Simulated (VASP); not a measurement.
# BeH2 (I4/mmm) in VASP: notebook

The runs below take BeH2 through relaxation of cell and atoms, single point, with PBE.

Program: VASP 6.6.1. These are calculated values, not measurements. Logs are shortened: lines on timing, memory, paths and dates and some standing lists are left out, and cuts for length are marked.

## (1) The cell of the first run

It takes space group I4/mmm (No. 139, tetragonal). Conventional cell: a = 2.287 Å, b = 2.287 Å, c = 7.258 Å, α = 90.00°, β = 90.00°, γ = 90.00°. Be (site symmetry 4/mmm) is surrounded by 8 H at 2.03 Å and 4 Be at 2.29 Å. H (site symmetry 4mm) is surrounded by 8 H at 1.99 to 2.29 Å and 4 Be at 2.03 Å.

The cell was built by a generator and needn't be a form met in nature.

## (2) Relaxation of cell and atoms, PBE (species swapped into the AlTc2 type (I4/mmm, No. 139))

INCAR

```
  ALGO = Normal
  EDIFF = 1E-6
  EDIFFG = -0.04
  ENCUT = 600
  GGA = PE
  IBRION = 2
  ISIF = 3
  ISMEAR = 0
  LASPH = T
  LCHARG = F
  LREAL = F
  LWAVE = F
  NELM = 100
  NSW = 90
  PREC = Accurate
  SIGMA = 0.1
```

KPOINTS

```
k-points
0
Gamma
  10 10 10
```

POSCAR

```
BeH2
1.0
   -1.1435310000      1.1435310000      3.6291996000
    1.1435310000     -1.1435310000      3.6291996000
    1.1435310000      1.1435310000     -3.6291996000
Be H
1 2
Direct
    0.0000000000      0.0000000000      0.0000000000
    0.6699144800      0.6699144800      0.0000000000
    0.3300855200      0.3300855200      0.0000000000
```

Potentials or basis: VASP PAW PBE potentials, release 64 (Be, H).

Started as:

```console
> cat potpaw_PBE.64/Be/POTCAR potpaw_PBE.64/H/POTCAR > POTCAR
> mpirun -np 1 vasp_std > vasp.out
```

OUTCAR:

```text
EDIFF = 1E-6
   EDIFFG = -0.04
   ENCUT = 600
   GGA = PE
   IBRION = 2
   ISIF = 3
   ISMEAR = 0
   LASPH = T
   LREAL = F
   NELM = 100
   NSW = 90
   PREC = Accurate

 ion  position               nearest neighbor table
   1  0.000  0.000  0.000-
   2  0.670  0.670  0.000-
   3  0.330  0.330  0.000-

  LATTYP: Found a body centered tetragonal cell.
 ALAT       =     2.2870620000
 C/A-ratio  =     3.1736783699

  Lattice vectors:

 A1 = (  -1.1435310000,   1.1435310000,   3.6291996000)
 A2 = (   1.1435310000,  -1.1435310000,   3.6291996000)
 A3 = (   1.1435310000,   1.1435310000,  -3.6291996000)

Analysis of symmetry for initial positions (statically):
=====================================================================
 Subroutine PRICEL returns:
 Original cell was already a primitive cell.

 Routine SETGRP: Setting up the symmetry group for a
 body centered tetragonal supercell.

 Subroutine GETGRP returns: Found 16 space group operations
 (whereof 16 operations were pure point group operations)
 out of a pool of 16 trial point group operations.

The static configuration has the point symmetry D_4h.

Analysis of symmetry for dynamics (positions and initial velocities):
=====================================================================
 Subroutine PRICEL returns:
 Original cell was already a primitive cell.

 Routine SETGRP: Setting up the symmetry group for a
 body centered tetragonal supercell.

 Subroutine GETGRP returns: Found 16 space group operations
 (whereof 16 operations were pure point group operations)
 out of a pool of 16 trial point group operations.

The dynamic configuration has the point symmetry D_4h.

 Subroutine INISYM returns: Found 16 space group operations
 (whereof 16 operations are pure point group operations),
 and found     1 'primitive' translations

----------------------------------------------------------------------------------------

                                     Primitive cell

  volume of cell :      18.9831

  direct lattice vectors                    reciprocal lattice vectors
    -1.143531000  1.143531000  3.629199600     0.000000000  0.437242191  0.137771425
     1.143531000 -1.143531000  3.629199600     0.437242191  0.000000000  0.137771425
     1.143531000  1.143531000 -3.629199600     0.437242191  0.437242191  0.000000000

  length of vectors
     3.973212307  3.973212307  3.973212307     0.458433964  0.458433964  0.618353837

  position of ions in fractional coordinates (direct lattice)
     0.000000000  0.000000000  0.000000000
     0.669914480  0.669914480  0.000000000
     0.330085520  0.330085520  0.000000000

  ion indices of the primitive-cell ions
   primitive index   ion index
                 1           1
                 2           2
                 3           3

----------------------------------------------------------------------------------------

 KPOINTS: k-points

Automatic generation of k-mesh.
 Grid dimensions read from file:
 generate k-points for:   10   10   10

 Generating k-lattice:

  Cartesian coordinates                     Fractional coordinates (reciprocal lattice)
     0.000000000  0.043724219  0.013777142     0.100000000 -0.000000000  0.000000000
     0.043724219  0.000000000  0.013777142    -0.000000000  0.100000000  0.000000000
     0.043724219  0.043724219  0.000000000     0.000000000  0.000000000  0.100000000

  Length of vectors
     0.045843396  0.045843396  0.061835384

  Shift w.r.t. Gamma in fractional coordinates (k-lattice)
     0.000000000  0.000000000  0.000000000

 Subroutine IBZKPT returns following result:
 ===========================================

 Found    102 irreducible k-points:

 Following reciprocal coordinates:
            Coordinates               Weight
  0.000000  0.000000  0.000000      1.000000
  0.100000  0.000000 -0.000000      8.000000
  0.200000  0.000000 -0.000000      8.000000
  0.300000  0.000000  0.000000      8.000000
  0.400000  0.000000 -0.000000      8.000000
  0.500000 -0.000000  0.000000      4.000000
[... 16 lines left out ...]
  0.300000  0.300000 -0.000000      8.000000
  0.400000  0.300000 -0.000000     16.000000
 [... further k-points ...]
   k-points           NKPTS =    102   k-points in BZ     NKDIM =    102   number of bands    NBANDS=      6
   number of dos      NEDOS =    301   number of ions     NIONS =      3
   total plane-waves  NPLWV =  32768
   dimension x,y,z NGX =    32 NGY =   32 NGZ =   32
   dimension x,y,z NGXF=    64 NGYF=   64 NGZF=   64
   ions per type =               1   2
   NGX,Y,Z   is equivalent  to a cutoff of  13.39, 13.39, 13.39 a.u.
   NGXF,Y,Z  is equivalent  to a cutoff of  26.78, 26.78, 26.78 a.u.
 SYSTEM =  unknown system
   PREC   = accura    normal or accurate (medium, high low for compatibility)
   ISTART =      0    job   : 0-new  1-cont  2-samecut
   ICHARG =      2    charge: 1-file 2-atom 10-const
   ISPIN  =      1    spin polarized calculation?
   LNONCOLLINEAR =      F non collinear calculations
   LSORBIT =      F    spin-orbit coupling
   LASPH  =      T    aspherical Exc in radial PAW
   ENCUT  =  600.0 eV  44.10 Ry    6.64 a.u.   7.94  7.94  7.94*2*pi/ulx,y,z
   NELM   =    100;   NELMIN=  2; NELMDL= -5     # of ELM steps
   EDIFF  = 0.1E-05   stopping-criterion for ELM
   LREAL  =      F    real-space projection
   EDIFFG = -.4E-01   stopping-criterion for IOM
   NSW    =     90    number of steps for IOM
   IBRION =      2    ionic relax: 0-MD 1-quasi-New 2-CG
   NFREE  =      1    steps in history (QN), initial steepest desc. (CG)
   ISIF   =      3    stress and relaxation
   ISYM   =      2    0-nonsym 1-usesym 2-fastsym
   POTIM  = 0.5000    time-step for ionic-motion
   TEBEG  =    0.0;   TEEND  =   0.0 temperature during run
   PSTRESS=    0.0 pullay stress
   NELECT =       4.0000    total number of electrons
   NUPDOWN=      -1.0000    fix difference up-down
   EMIN   =  10.00;   EMAX   =-10.00  energy-range for DOS
   EFERMI =   0.00;   METHOD = LEGACY
   ISMEAR =     0;   SIGMA  =   0.10  broadening in eV -4-tet -1-fermi 0-gaus
   EFERMI_NEDOS =   21; number of points for ismear=-14 and -15
   IALGO  =     38    algorithm
   IMIX   =      4    mixing-type and parameters
     AMIX     =   0.40;   BMIX     =  1.00
     AMIX_MAG =   1.60;   BMIX_MAG =  1.00
  volume/ion in A,a.u.               =       6.33        42.70
  Fermi-wavevector in a.u.,A,eV,Ry     =   0.974180  1.840933 12.912294  0.949027
  Thomas-Fermi vector in A             =   2.104619
   LORBIT       =      0    0 simple, 1 ext, 2 COOP (PROOUT), +10 PAW based schemes
   GGA     = PE    functional components
   LHFCALC =     F    Hartree Fock is set to
   AEXX    =    0.0000 exact exchange contribution
   IVDW    =     0    specifies the selected vdW correction
   LEPSILON=     F    determine dielectric tensor
   LRPA    =     F    only Hartree local field effects (RPA)
 conjugate gradient relaxation of ions
 non-spin polarized calculation
 Gauss-broadening in eV      SIGMA  =   0.10
  energy-cutoff  :      600.00
  volume of cell :       18.98
 maximum number of plane-waves:       662
   NGX = 15   NGY = 15   NGZ = 15

--------------------------------------- Ionic step        1  -------------------------------------------

 number of electron       4.0000000 magnetization

 Free energy of the ion-electron system (eV)
  ---------------------------------------------------
  ext. energy  EPLUGINS =         0.00000000
  ---------------------------------------------------
  free energy    TOTEN  =        -8.06102446 eV

  energy without entropy =       -8.05657028  energy(sigma->0) =       -8.05879737

------------------------ aborting loop because EDIFF is reached ----------------------------------------

  FORCE on cell =-STRESS in cart. coord.  units (eV):
  Direction    XX          YY          ZZ          XY          YZ          ZX
  --------------------------------------------------------------------------------------
  -------------------------------------------------------------------------------------
  Total       -1.8276143     -1.8276143     -2.1980738      0.0000000      0.0000000     -0.0000000
  in kB     -154.2511449   -154.2511449   -185.5180300      0.0000000      0.0000000     -0.0000000
  external PRESSURE =    -164.6734399 kB  Pullay stress =       0.0000000 kB
[... 312 lines left out ...]
 k-point    24 :       0.4000    0.3000   -0.0000
  band No.  band energies     occupation
      1      -1.6534      2.00000
      2       2.8622      2.00000
      3       5.8062      0.00000
      4      10.2517      0.00000
      5      12.6337      0.00000
      6      17.0496      0.00000

 [... further k-points ...]

[... ionic steps 4 to 11 ...]

--------------------------------------- Ionic step       12  -------------------------------------------

 number of electron       4.0000001 magnetization

 E-fermi :   3.5474     XC(G=0):  -9.4176

 val. band max:        3.5060971480   @ k =  -0.4000   0.3000  -0.0000
 cond. band min:       3.5583715406   @ k =   0.4000   0.1000   0.1000
 fundamental gap:      0.0522743926
 Fermi energy:         3.5473938557
[... 287 lines left out ...]
  energy  without entropy=       -8.5473598740  energy(sigma->0) =       -8.54819969

--------------------------------------- Ionic step       14  -------------------------------------------

 number of electron       4.0000000 magnetization

 Free energy of the ion-electron system (eV)
  ---------------------------------------------------
  ext. energy  EPLUGINS =         0.00000000
  ---------------------------------------------------
  free energy    TOTEN  =        -8.55316352 eV

  energy without entropy =       -8.55183286  energy(sigma->0) =       -8.55249819

 E-fermi :   3.3636     XC(G=0):  -9.2608

 val. band max:        3.3162191603   @ k =   0.4000   0.1000   0.1000
 cond. band min:       3.4044689654   @ k =  -0.4000   0.4000   0.1000
 fundamental gap:      0.0882498051
 Fermi energy:         3.3636429998

 k-point     1 :       0.0000    0.0000    0.0000
  band No.  band energies     occupation
      1      -9.2993      2.00000
      2      -3.7990      2.00000
      3       4.4619      0.00000
      4      17.3353      0.00000
      5      17.3353      0.00000
      6      18.7072      0.00000
[... 237 lines left out ...]
  FREE ENERGIE OF THE ION-ELECTRON SYSTEM (eV)
  ---------------------------------------------------
  free  energy   TOTEN  =        -8.5531635197 eV

  energy  without entropy=       -8.5518328561  energy(sigma->0) =       -8.55249819

 reached required accuracy - stopping structural energy minimisation
```

Run time: 77 s. Hardware: 1 thread of Intel Xeon Platinum 8488C (Sapphire Rapids), shared host; peak memory 0.19 GiB.

Results:

```
Free energy                            : -8.5532 eV
Relaxed volume                         : 6.18 Å³/atom
Relaxed cell                           : a = 4.414 Å, b = 4.414 Å, c = 4.414 Å, α = 152.31°, β = 152.31°, γ = 39.56°
Space group after relaxing (to 0.05 Å) : I4/mmm (No. 139)
Energy gained by relaxing              : 164.0 meV/atom
Ionic steps                            : 14
Pressure after relaxing                : 0.1 GPa
Largest force after relaxing           : 0.026 eV/Å
Band gap on the k mesh                 : none (metal or under the smearing width)
```

Forces in eV/Å, atoms in the order of the input:
```
Be   0.000  0.000  0.000
H    0.000  0.000  0.026
H    0.000  0.000 -0.026
```

Step by step:
```
step  energy change (eV)  largest force (eV/Å)  pressure (GPa)  volume (Å³)
   1              0.0000                1.1097          -16.47        18.98
   2             -0.2559                0.8634          -10.84        17.25
   3             -0.4048                0.2544            2.14        15.06
   4             -0.4047                0.2272            2.74        14.99
   5             -0.4234                0.1596            2.93        15.11
   6             -0.4559                0.0417            4.02        15.45
   7             -0.4589                0.1077            4.86        15.57
   8             -0.4756                0.1088            0.10        16.51
   9             -0.4757                0.1301           -0.36        16.61
  10             -0.4794                0.0932           -0.64        16.85
  11             -0.4831                0.0357           -1.00        17.29
  12             -0.4853                0.0642           -1.30        18.17
  13             -0.4880                0.0542           -0.97        18.27
  14             -0.4921                0.0260            0.10        18.54
```

Final structure:
```xyz
3
Lattice="-1.0563 1.0563 4.1534 1.0563 -1.0563 4.1534 1.0563 1.0563 -4.1534" Properties=species:S:1:pos:R:3 pbc="T T T"
Be    0.0000    0.0000    0.0000
H     1.0563    1.0563    0.9961
H     0.0000    0.0000    3.1573
```

Caveat: the k mesh is coarse (spacing up to 0.39 Å⁻¹), so the values aren't converged.

## (3) Single point, PBE (species swapped into the AlTc2 type (I4/mmm, No. 139))

INCAR

```
PREC     = Accurate       # precision mode
ENCUT    = 520            # plane-wave cutoff, eV
EDIFF    = 1E-6           # SCF threshold, eV
ISMEAR   = 0              # smearing method
SIGMA    = 0.1            # smearing width, eV
LREAL    = F              # projectors in reciprocal space
LASPH    = T              # aspherical terms in the spheres
NELM     = 100            # most SCF steps
ALGO     = Fast           # electronic algorithm
ISIF     = 2              # what is computed and relaxed
LWAVE    = F              # write WAVECAR
LCHARG   = F              # write CHGCAR
GGA      = PE             # functional
NBANDS   = 9              # bands
```

KPOINTS

```
Automatic mesh
0
Gamma
  30 30 30
```

POSCAR

```
BeH2
1.0
   -1.0579955722      1.0579955722      4.0001784543
    1.0579955722     -1.0579955722      4.0001784543
    1.0579955722      1.0579955722     -4.0001784543
Be H
1 2
Direct
    0.0000000000      0.0000000000      0.0000000000
    0.6250671223      0.6250671223      0.0000000000
    0.3749328777      0.3749328777      0.0000000000
```

Potentials or basis: VASP PAW PBE potentials, release 64 (Be, H).

Started as:

```console
> cat potpaw_PBE.64/Be/POTCAR potpaw_PBE.64/H/POTCAR > POTCAR
> mpirun -np 1 vasp_std > vasp.out
```

It took 3.9 min on 1 thread of Intel Xeon Platinum 8488C (Sapphire Rapids), shared host; peak memory 0.46 GiB.

It converged, with:

| Item | Value |
| --- | --- |
| Free energy | -8.5496 eV |
| Pressure | -0.1 GPa |
| Band gap on the k mesh | none (metal or under the smearing width) |

Forces on the atoms (eV/Å):
```
Be   0.000  0.000  0.000
H    0.000  0.000  0.003
H    0.000  0.000 -0.003
```

Levels at points of the mesh, in eV from the Fermi level:
```tsv
k point	band 1	band 2	band 3	band 4	band 5
(0.00, 0.00, 0.00)	-12.71	-6.84	1.21	13.98	13.98
(0.50, 0.00, 0.00)	-8.27	-2.32	-0.37	2.00	7.97
(0.50, 0.50, 0.00)	-1.31	0.43	0.65	2.37	8.90
(0.50, 0.50, 0.50)	-11.80	-9.24	8.49	8.70	13.85
```
